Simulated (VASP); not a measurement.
## ZnS (zincblende): one PBE dielectric-response calculation in two programs

```cif
data_structure
_symmetry_space_group_name_H-M 'P 1'
_symmetry_Int_Tables_number 1
_cell_length_a 3.8100
_cell_length_b 3.8100
_cell_length_c 3.8100
_cell_angle_alpha 60.000
_cell_angle_beta 60.000
_cell_angle_gamma 60.000
_cell_volume 39.11
loop_
_atom_site_label
_atom_site_type_symbol
_atom_site_fract_x
_atom_site_fract_y
_atom_site_fract_z
_atom_site_occupancy
Zn1 Zn 0.00000 0.00000 0.00000 1
S1 S 0.25000 0.25000 0.25000 1
```

Datasets and cutoffs are each program's own. VASP's cell holds 18 valence electrons and the unnamed code's 18. The unnamed code refines its k mesh for the response by itself, so the meshes differ.

Cutoffs: 520 eV in VASP, 420 eV in the unnamed code. k meshes: 10×10×10 and 6×6×6.

```tsv
	VASP	unnamed code
ε∞ with local fields (xx, yy, zz)	5.92, 5.92, 5.92	5.93, 5.93, 5.93
mean Born charge by atom, in the order of the cell	2.00, -2.00 e	1.98, -1.98 e
```
